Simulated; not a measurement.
GaF:

```xyz
2
Lattice="2.8877 0.0000 0.0000 0.0000 2.8877 0.0000 0.0000 0.0000 3.9161" Properties=species:S:1:pos:R:3 pbc="T T T"
Ga    0.0000    0.0000    0.0000
F     1.4438    1.4438    1.9581
```

The cell was built by a generator and needn't be a form met in nature.

| Item | Value |
| --- | --- |
| Program | unnamed code |
| Task | relaxation of cell and atoms |
| Functional | B3LYP |
| Potentials or basis | built-in PAW |
| Cutoff | 420 eV (not typed: the program's choice for these potentials) |
| k mesh | 5 × 5 × 4 |
| Occupations | fermi-dirac, width 0.05 eV |
| Spin | no spin polarisation |

At the start: volume 16.33 Å³/atom.

Problem. How do energy, volume and symmetry change on relaxing?

Solution. It ends after 12 steps and the volume is 16.68 Å³/atom (+2.2 %); space group Pm-3m (No. 221, to 0.05 Å).

The path:
| step | energy change (eV) | largest force (eV/Å) | volume (Å³) |
| --- | --- | --- | --- |
| 1 | 0.0000 | 0.0000 | 32.65 |
| 2 | -0.1298 | 0.0000 | 31.89 |
| 3 | -0.2219 | 0.0000 | 31.80 |
| 4 | -0.2676 | 0.0000 | 32.48 |
| 5 | -0.2686 | 0.0000 | 32.44 |
| 6 | -0.2687 | 0.0000 | 32.40 |
| 7 | -0.2912 | 0.0000 | 32.40 |
| 8 | -0.2966 | 0.0000 | 32.96 |
| 9 | -0.2967 | 0.0000 | 33.26 |
| 10 | -0.2993 | 0.0000 | 33.26 |
| 11 | -0.2992 | 0.0000 | 33.37 |
| 12 | -0.2994 | 0.0000 | 33.37 |

Final structure:
```cif
data_structure
_symmetry_space_group_name_H-M 'P 1'
_symmetry_Int_Tables_number 1
_cell_length_a 3.2047
_cell_length_b 3.2047
_cell_length_c 3.2488
_cell_angle_alpha 90.000
_cell_angle_beta 90.000
_cell_angle_gamma 90.000
_cell_volume 33.37
loop_
_atom_site_label
_atom_site_type_symbol
_atom_site_fract_x
_atom_site_fract_y
_atom_site_fract_z
_atom_site_occupancy
Ga1 Ga 0.00000 0.00000 0.00000 1
F1 F 0.50000 0.50000 0.50000 1
```

Caveat: the k mesh is coarse (spacing up to 0.44 Å⁻¹), so the values aren't converged, least of all with exact exchange; the plane-wave basis is chosen anew once the cell has moved, so the energies of steps on either side of that aren't comparable; the pressure holds a Pulay correction of +0.3 GPa for the finite cutoff; the PAW data sets come from PBE, with cores solved anew for the run's functional, which leaves a small shift of forces and pressure.

The B3LYP cell relaxation behind this (2 atoms in its input) took 91 s of wall time on one NVIDIA H100 GPU, with 2 threads of AMD EPYC 7R13 (Zen 3). The host was shared with other jobs. The program was a development build.
